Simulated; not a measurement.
**F started on a N site next to N started in the widest void in β-Si3N4, 43 atoms, charge 0 (first site at 0.700, 0.670, 0.417 in fractions of the cell)**

All numbers come from an electronic-structure code (PAW, plane waves, no spin–orbit coupling) at the single k point (¼, ¼, ¼) without its symmetry partners. The atoms were relaxed with PBEsol in a fixed cell; other functionals are single points on those atoms unless said otherwise. The valence top and gap of the host come from its small cell on a dense mesh, with the band extrema sought between the mesh points, lined up by the mean potential, PBEsol gap 4.19 eV, HSE06 gap 5.76 eV.

Cell: a = 7.625 Å, b = 7.625 Å, c = 8.731 Å, α = 90.00°, β = 90.00°, γ = 120.00°.

Nearest atoms after relaxation, from the placed atom (for vacancies from the middle of the vacant sites): Si at 1.75 Å, Si at 1.86 Å, N at 2.66 Å, N at 2.67 Å, Si at 2.71 Å, N at 2.74 Å, N at 2.80 Å, N at 2.83 Å.

Chemical potentials μ are those of reference phases of the elements at zero temperature by the same functional (the usual solids, diamond for C, grey Sn, and the molecules H2, N2, O2, F2, Cl2, Br2 and S8).

```
functional  E(defect) − E(host) − Σ nμ + q·E_VBM (eV)  monopole (eV)  alignment (eV)  formation energy at E_F = VBM (eV)  moment (μB)            wall time, shared host
    PBEsol                                       4.85           0.00            0.00                                4.85          1.0  50 s on NVIDIA H100 (relaxation)
```

(1) Estimate the formation energy and moment that HSE06 gives on these atoms.

HSE06 one-electron levels near the gap (the ten most localised at most), from the host's valence top:

```csv
level (eV),spin,filling,atoms sharing it,element of the atom with most weight
-0.30,up,1.00,8.3,N
-0.28,down,1.00,8.6,N
-0.16,down,1.00,8.2,N
0.34,up,1.00,3.7,N
0.74,down,1.00,3.5,N
0.83,up,1.00,3.4,N
4.19,down,0.00,2.9,N
5.38,up,0.00,12.8,Si
5.44,down,0.00,14.6,spread
6.02,up,0.00,27.3,spread
```

All elements are taken at their own reference at once; growth conditions shift these energies, within the limits that competing phases set.

One k point and a cell of this size can leave errors of several tenths of an eV in such numbers.

## Answers

(1) 5.46 eV at E_F = VBM, moment 1.0 μB.

The neutral pair is a spin-1/2 centre with its unpaired electron probably in a nitrogen 2p orbital. Fluorine brings more valence electrons than the nitrogen it replaces, and the added nitrogen has an open p shell that can take them up. This compensation is incomplete because the total electron count is odd. The HSE06 levels fit this picture: compact, filled N-dominated states lie low in the gap, while an empty spin-down N state at 4.19 eV lies in its upper part. The centre therefore looks more like an electron trap than a shallow donor, although one-electron levels are not charge-transition energies.

The Si–F distances of 1.75 and 1.86 Å are long for ordinary Si–F bonds and suggest bridging fluorine, while the Si at 2.71 Å is too far away for a normal bond. This fits fluorine's weaker tendency than nitrogen to bond to several silicon atoms. The positive formation energy does not show whether the two defects attract each other, which would require the energies of the separated defects.
